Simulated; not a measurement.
B₄Sb₃P, ordered on the zincblende lattice (Pmm2) with 8 atoms a cell at its r2SCAN geometry, run at 3 levels of theory. Values at 0 K without nuclear motion; no magnetic order is allowed, and the phase may be a hypothetical one.

The PBE+SOC input:
```yaml
crystal:
  lattice:
    - [3.582446736, 0.0, 0.0]
    - [0.0, 7.1811883961, 0.0]
    - [0.0, 0.0, 5.0703963198]
  atoms:
    - { symbol: P, position: [0.0, 0.0, 0.0078430694] }
    - { symbol: B, position: [0.5, 0.0, 0.7955628016] }
    - { symbol: Sb, position: [0.5, 0.7622527398, 0.5002441671] }
    - { symbol: B, position: [0.0, 0.7750192046, 0.2331889945] }
    - { symbol: Sb, position: [0.0, 0.5, -0.0041120376] }
    - { symbol: B, position: [0.5, 0.5, 0.7338398434] }
    - { symbol: Sb, position: [0.5, 0.2377472602, 0.5002441671] }
    - { symbol: B, position: [0.0, 0.2249807954, 0.2331889945] }
kpoints:
  mp_grid: { grid: [8, 4, 6] }
  band_path:
    path:
      - [0.0, 0.0, 0.0]
      - [0.5, 0.0, 0.0]
      - [0.5, 0.5, 0.0]
      - [0.0, 0.5, 0.0]
      - [0.0, 0.0, 0.5]
      - [0.5, 0.0, 0.5]
      - [0.5, 0.5, 0.5]
      - [0.0, 0.5, 0.5]
      - [0.0, 0.0, 0.153646]
    npoints: 1
hamiltonian:
  xc: pbe
scf:
  occupations: { method: fermi_dirac, width: 0.02 }
  n_extra_bands: 12
magnetization:
  noncollinear: true
  spin_orbit: true
output:
  forces: true
  stress: true
  eigenvalues: true
```

Main results, then, where recorded, the levels near the gap in eV from the Fermi energy (columns number the bands from 0), one row a point of the path (Γ, X, S, Y, Z, U, R, T, Γ–Z (0.31)):
```
Crystal: 8 atoms, lattice volume = 130.442 Å³
Symmetry: 4 space group operations + 4 with time reversal
Magnetic group: BNS 25.58 (UNI 156)
```
```
Basis set: ecut = 420 eV, 2517 PW (Γ)
k-points: 60 of 192 (time reversal used)
SCF 1 converged in 9 iterations: F = -20838.070343 eV  dr2 = 1.23e-8
Free energy (F): -20838.070343 eV
Fermi energy:    10.857306 eV
--- Forces (eV/Å), atoms counted from 1 ---
  atom   1  P       0.00000      0.00000    -0.04341
  atom   2  B       0.00000      0.00000      0.10002
  atom   3  Sb      0.00000      0.01862      0.00135
  atom   4  B       0.00000      0.01845    -0.05049
  atom   5  Sb      0.00000      0.00000      0.05325
  atom   6  B       0.00000      0.00000    -0.01160
  atom   7  Sb      0.00000    -0.01862      0.00135
  atom   8  B       0.00000    -0.01845    -0.05049
--- Stress (GPa, compression-positive) ---
        1.200404       0.000000       0.000000
        0.000000       1.348789       0.000000
        0.000000       0.000000       1.378030
  P = ⅓ Tr σ = 1.3091 GPa (13.091 kbar)
```
```tsv
band_54	band_55	band_56	band_57	band_58	band_59	band_60	band_61	band_62	band_63	band_64	band_65	band_66	band_67
-1.741	-1.741	-0.703	-0.703	-0.440	-0.440	-0.236	-0.236	0.279	0.279	0.742	0.742	2.217	2.217
-4.049	-4.049	-3.795	-3.795	-2.489	-2.489	-1.790	-1.790	0.402	0.402	0.522	0.522	0.919	0.919
-4.094	-4.094	-3.908	-3.908	-3.874	-3.874	-3.422	-3.422	1.742	1.742	1.761	1.761	1.821	1.821
-2.576	-2.576	-2.315	-2.315	-1.004	-1.004	-0.437	-0.437	0.530	0.530	1.744	1.744	2.706	2.706
-2.175	-2.175	-1.966	-1.966	-1.755	-1.755	-1.500	-1.500	0.432	0.432	1.001	1.001	1.836	1.836
-2.607	-2.607	-2.208	-2.208	-1.996	-1.996	-1.559	-1.559	1.370	1.370	1.878	1.878	3.154	3.154
-3.517	-3.517	-3.207	-3.207	-3.101	-3.101	-2.961	-2.961	2.508	2.508	2.988	2.988	3.023	3.023
-2.243	-2.243	-2.143	-2.143	-1.979	-1.979	-1.896	-1.896	1.251	1.251	2.403	2.403	2.621	2.621
-1.703	-1.703	-1.232	-1.232	-0.913	-0.913	-0.677	-0.677	0.251	0.251	0.940	0.940	2.164	2.164
```

With PBE+SOC the valence top lies at Γ and the conduction bottom at Γ–Z (0.31 of the way from Γ), 0.49 eV higher; the smallest vertical gap, at Γ, is 0.51 eV.

**Question.** In the first input these blocks are replaced (the band path and keys that only write files left aside):
```yaml
hamiltonian:
  xc: r2scan
scf:
  occupations: { method: fixed }
  n_extra_bands: 6
```
(magnetization left out)
What comes out?

**Answer.**
```
Basis set: ecut = 500 eV, 3321 PW (Γ)
k-points: 60 of 192 (time reversal used)
SCF 1 converged in 6 iterations: F = -20881.245044 eV  dr2 = 9.78e-8
Free energy (F): -20881.245044 eV
Fermi energy:    10.569527 eV
--- Forces (eV/Å), atoms counted from 1 ---
  atom   1  P       0.00000      0.00000      0.00042
  atom   2  B       0.00000      0.00000    -0.00764
  atom   3  Sb      0.00000      0.00061      0.00387
  atom   4  B       0.00000    -0.00269    -0.00066
  atom   5  Sb      0.00000      0.00000      0.00443
  atom   6  B       0.00000      0.00000    -0.00370
  atom   7  Sb      0.00000    -0.00061      0.00387
  atom   8  B       0.00000      0.00269    -0.00066
--- Stress (GPa, compression-positive) ---
       -0.092027       0.000000       0.000000
        0.000000       0.026293       0.000000
        0.000000       0.000000       0.059087
  P = ⅓ Tr σ = -0.0022 GPa (-0.022 kbar)
```
```tsv
band_27	band_28	band_29	band_30	band_31	band_32	band_33
-1.575	-0.325	-0.220	0.000	0.641	1.184	2.712
-4.027	-3.802	-2.373	-1.625	0.783	0.902	1.382
-4.057	-3.884	-3.802	-3.378	2.203	2.239	2.257
-2.330	-2.244	-0.788	-0.183	0.933	2.212	3.233
-1.981	-1.805	-1.583	-1.382	0.815	1.413	2.324
-2.470	-2.045	-1.829	-1.422	1.830	2.377	3.656
-3.405	-3.088	-3.057	-2.877	3.022	3.552	3.572
-2.019	-1.987	-1.919	-1.762	1.681	2.910	3.137
-1.536	-0.918	-0.694	-0.486	0.622	1.385	2.625
```
r2SCAN gives an indirect gap of 0.62 eV, from Γ to Γ–Z (0.31 of the way from Γ); the least direct gap is 0.64 eV at Γ. Least and direct gap differ so little that the kind isn't settled. The mean stress is close to zero (0.00 GPa).

**Question.** In the first input these blocks are replaced (the band path and keys that only write files left aside):
```yaml
kpoints:
  mp_grid: { grid: [4, 2, 4] }
hamiltonian:
  xc: pbe0
scf:
  occupations: { method: fixed }
  n_extra_bands: 6
```
(magnetization left out)
What comes out?

**Answer.**
```
Basis set: ecut = 420 eV, 2517 PW (Γ)
k-points: 18 of 32 (time reversal used)
SCF 1 stopped early in 5 iterations: F = -20830.619893 eV  dr2 = 5.71e-6
SCF 2 stopped early in 7 iterations: F = -20842.724643 eV  dr2 = 4.39e-6
hybrid outer 1: dexx = +2.595e-2 eV, tail = 1.03e-4 eV
SCF 3 converged in 6 iterations: F = -20842.724534 eV  dr2 = 4.37e-10
hybrid outer 2: dexx = +4.217e-6 eV, tail = 2.80e-8 eV, Δε = 2.03e-3 eV, ΔF = 3.55e-3 eV/Å
Free energy (F): -20842.724534 eV
Fermi energy:    9.941317 eV
--- Forces (eV/Å), atoms counted from 1 ---
  atom   1  P       0.00000      0.00000      0.00226
  atom   2  B       0.00000      0.00000    -0.01070
  atom   3  Sb      0.00000    -0.02609    -0.00206
  atom   4  B       0.00000    -0.07143      0.01043
  atom   5  Sb      0.00000      0.00000    -0.02285
  atom   6  B       0.00000      0.00000      0.01462
  atom   7  Sb      0.00000      0.02609    -0.00206
  atom   8  B       0.00000      0.07143      0.01043
--- Stress (GPa, compression-positive) ---
       -1.220554       0.000000       0.000000
        0.000000      -1.035464       0.000000
        0.000000       0.000000      -2.193239
  P = ⅓ Tr σ = -1.4831 GPa (-14.831 kbar)
```
```tsv
band_27	band_28	band_29	band_30	band_31	band_32	band_33
-1.657	-0.292	-0.239	0.000	1.778	2.328	3.957
-4.208	-3.963	-2.465	-1.705	1.858	1.990	2.476
-4.229	-4.032	-3.976	-3.529	3.333	3.364	3.421
-2.395	-2.288	-0.833	-0.187	2.131	3.319	4.474
-2.038	-1.895	-1.618	-1.455	2.021	2.547	3.508
-2.585	-2.120	-1.882	-1.496	3.051	3.612	4.946
-3.569	-3.210	-3.182	-2.981	4.190	4.812	4.812
-2.117	-2.084	-1.947	-1.849	2.943	4.081	4.326
-1.615	-0.905	-0.713	-0.485	1.767	2.552	3.857
```
The PBE0 gap is indirect, 1.77 eV (Γ to Γ–Z (0.31 of the way from Γ)), below the direct gap of 1.78 eV at Γ. Least and direct gap differ so little that the kind isn't settled. The mean pressure at these positions is -1.5 GPa, compression counted positive. (The program warns that its thresholds are loose for a hybrid's stress.)

Small level splittings and stresses of the hybrids carry the error of their coarser meshes.

Totals of different functionals, or with and without spin-orbit coupling, can't be compared.

Only the levels marked +SOC include spin-orbit coupling.

The meshes of the hybrids are coarse, so their gaps aren't converged to the digits shown.

Time and hardware: 6 timed runs behind this (inputs of 8 atoms) needed 18 to 94 s of wall time each (median 57 s), on 4 threads of Arm Neoverse V2. Among them: PBE band structure, 18 s; r2SCAN single point, 23 s; PBE relaxation, 45 s; r2SCAN relaxation, 69 s; PBE0 single point, 94 s. Launch command: `dft run input.yaml --threads 4 --pin off --max-ram 6451MiB --backend cpu --events-out ev --progress --plain --runs-dir out`. Each time covers all that its run computed. The hosts were shared, and the program was a development build.
